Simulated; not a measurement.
S vacancy in LaS, calculated

Computed with a plane-wave PAW code (scalar-relativistic, PAW set soft_2): PBE, no spin polarisation, 420 eV cutoff, k-mesh 3×3×3.

The relaxed host crystal (no gap at this level of theory):

```yaml
crystal:
  lattice:
    - [0.00000, 2.94143, 2.94143]
    - [2.94143, 0.00000, 2.94143]
    - [2.94143, 2.94143, 0.00000]
  atoms:
    - { symbol: La, position: [0.50000, 0.50000, 0.50000] }
    - { symbol: S, position: [0.00000, 0.00000, 0.00000] }
```

Supercell of 32 atoms, rows of the matrix [[-1,-1,3],[-1,-1,-1],[3,-1,-1]] times the cell vectors; S vacancy at (0.000, 0.000, 0.000) in fractions of the cell above. Atoms are relaxed at the host's cell.

Distances from the empty S site (Å), by shell of the perfect crystal:

| shell | perfect crystal | relaxed, charge 0 |
| --- | --- | --- |
| 6 La | 2.94 | 2.98 |

```json
{"charge": "0", "gap of the cell on the mesh (eV)": "0.00"}
```

Formation energy of the neutral defect: 4.78 eV, taking atoms from and to the elements' standard states (no corrections for gases), so it belongs to those chemical potentials alone.

Relaxed cell at charge 0:

```
LaS V_S charge 0
1.0
     5.8829    5.8829   -5.8829
    -5.8829   -5.8829   -5.8829
    -5.8829    5.8829    5.8829
La S
16 15
Direct
  0.2500 0.2533 0.0033
  0.5033 0.0000 0.0033
  0.7500 0.7500 0.0000
  0.7500 0.2500 0.5000
  0.0000 0.2500 0.2500
  0.2500 0.0000 0.2500
  0.5000 0.7500 0.2500
  0.7500 0.5000 0.2500
  0.0000 0.5000 0.0000
  0.5033 0.2533 0.7500
  0.7500 0.0000 0.7500
  0.9967 0.0000 0.4967
  0.2500 0.7467 0.4967
  0.5000 0.5000 0.5000
  0.9967 0.7467 0.7500
  0.2500 0.5000 0.7500
  0.4998 0.7502 0.7500
  0.7500 0.5000 0.7500
  0.7500 0.0000 0.2500
  0.0002 0.0000 0.9998
  0.2500 0.7502 0.9998
  0.4998 0.4996 0.9998
  0.7496 0.2498 0.9998
  0.0002 0.2498 0.7500
  0.4998 0.0000 0.5002
  0.7504 0.7502 0.5002
  0.0002 0.7502 0.2504
  0.2500 0.5000 0.2500
  0.4998 0.2498 0.2496
  0.0002 0.5004 0.5002
  0.2500 0.2498 0.5002
```

Caveats: small supercell, so energies and levels can be off by tenths of an eV; the atoms kept the symmetry of the start, so a distorted state could lie lower.

Removing sulfur from LaS leaves the lattice almost intact: the six neighbouring La atoms move outward only slightly, from 2.94 to 2.98 Å, and the remaining atoms barely shift. The direction fits an ionic picture in which the La cations lose the attraction of the sulfide ion between them and are drawn towards their remaining S neighbours. The small size of the shift probably reflects screening by the conduction electrons, together with the stiffness of the rock-salt framework.

The host is metallic because trivalent La gives two electrons to sulfide and keeps one in a La 5d band. The electrons left behind by the neutral S atom can therefore join or reshape these states, and the vacancy has no charge-transition levels of the kind found in an insulator.

The formation energy of 4.78 eV reflects the loss of strong La–S bonding. Elemental sulfur would convert LaS to sulfur-richer sulfides, so vacancies should cost less wherever the monosulfide is stable. Whether the electrons left behind gather at the empty site remains open without a density of states or charge density.

Wall times, where recorded: PBE cell relaxation (2 atoms), 1.5 s; PBE single point (32 atoms), 5.5 s; PBE relaxation (31 atoms), 23 s. They ran on 8 threads of Arm Neoverse V2. Launch command: `dft run input.yaml --threads 8 --pin off --max-ram 14336MiB --backend cpu --events-out ev --progress --plain --runs-dir out`. This isn't a like-for-like benchmark. The machines were shared, so the times are rough. The program was a development build.
